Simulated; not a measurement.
# HfRu in the CsCl-type structure

Level of theory: DFT, PBE, scalar-relativistic, no spin polarisation; plane waves to 420 eV with PAW datasets, 10×10×10 k-mesh, Gaussian smearing of 0.05 eV. The datasets are the program's generated set soft_2.

```
Hf Ru
1.0
     3.24674    0.00000    0.00000
     0.00000    3.24674    0.00000
     0.00000    0.00000    3.24674
Hf Ru
1 1
Direct
  0.00000 0.00000 0.00000
  0.50000 0.50000 0.50000
```

The start was a prototype's sites filled with these elements; the Crystallography Open Database holds the compound in this structure.

Cell and atoms are those of this level's equilibrium.

The cell has space group Pm-3m (read at 0.01 Å). In it the stress is 0.00, 0.00, 0.00, 0.00, 0.00, 0.00 GPa and the largest force component 0.000 eV/Å. Each change below starts from this cell, without further relaxation. Stress is in GPa, positive in compression, in the order xx, yy, zz, yz, xz, xy; energies are counted from the cell above and are free energies with the smearing's entropy, which match forces and stress in a metal.

One atom was moved along a Cartesian axis, and these forces appeared. Which atom, and about how far?
```
atom  Fx (eV/Å)     Fy     Fz
 Hf1     -1.232  0.000  0.000
 Ru2      1.232  0.000  0.000
```

Atom 1 (Hf) is moved by 0.20 Å along x; the energy changes by 126.6 meV per cell. Moving the other atom the opposite way is the same thing.

What happens when atom 2 (Ru) is moved by 0.20 Å along x?

The energy changes by 126.6 meV per cell, and the force on it along the shift is -1.232 eV/Å (−F/u = 6.16 eV/Å²). Stress: 1.64, 3.01, 3.01, 0.00, 0.00, 0.00.
```tsv
atom	Fx (eV/Å)	Fy	Fz
Hf1	1.232	0.000	0.000
Ru2	-1.232	0.000	0.000
```
In a harmonic crystal the energy would rise by −½F·u = ½ × 6.16 × 0.20² eV = 123.2 meV, which matches.

A single strain component, atoms carried along, gave the stress -3.49, -1.09, -1.09, 0.00, 0.00, 0.00. Which component, and about how large?

An engineering strain of 1 % in xx; the energy changes by 3.8 meV per cell.

What stress follows from an engineering strain of 2 % in yz, atoms carried along?

0.14, 0.00, 0.00, -1.55, 0.00, 0.00 GPa; the energy changes by 3.2 meV per cell.
The change of the stress over the strain gives a clamped-atom stiffness of about 78 GPa for this component.
In a harmonic crystal the energy would rise by V(½Cε² − σ₀ε), with σ₀ the stress of the unstrained cell, = 3.3 meV, which matches.

All atoms and the cell are disturbed at random:
```
CELL_PARAMETERS angstrom
3.22009 -0.01391 0.00350
-0.01391 3.25571 0.02990
0.00350 0.02990 3.28063
ATOMIC_POSITIONS crystal
Hf 0.99340 0.98660 0.00214
Ru 0.50660 0.51340 0.49786
```
Give the energy change, the stress and the forces.

39.6 meV per cell; stress 2.30, -0.80, -2.18, -1.57, -0.26, 0.79 GPa.
```
atom  Fx (eV/Å)      Fy      Fz
 Hf1      0.279   0.555  -0.115
 Ru2     -0.279  -0.555   0.115
```

All atoms and the cell are disturbed at random:
```
CELL_PARAMETERS angstrom
3.27284 0.03289 0.00125
0.03289 3.22562 -0.01180
0.00125 -0.01180 3.19792
ATOMIC_POSITIONS crystal
Hf 0.02692 0.00990 0.98407
Ru 0.47308 0.49010 0.51593
```
Give the energy change, the stress and the forces.

168.2 meV per cell; stress 2.39, 6.73, 8.67, 0.29, -1.15, -1.09 GPa.
```tsv
atom	Fx (eV/Å)	Fy	Fz
Hf1	-1.170	-0.371	0.697
Ru2	1.170	0.371	-0.697
```

For elements this heavy, spin–orbit coupling would shift levels and gaps; it isn't included here.

Cost: 7 timed runs behind this (PBE single point; inputs of 2 atoms) took 3.5 to 24 s of wall time each (median 8.8 s), on 2 threads of Arm Neoverse V1. Launch command: `dft run input.yaml --threads 2 --pin off --max-ram 2662MiB --backend cpu --events-out ev --progress --plain --runs-dir out`. The hosts were shared with other jobs. The program was a development build.
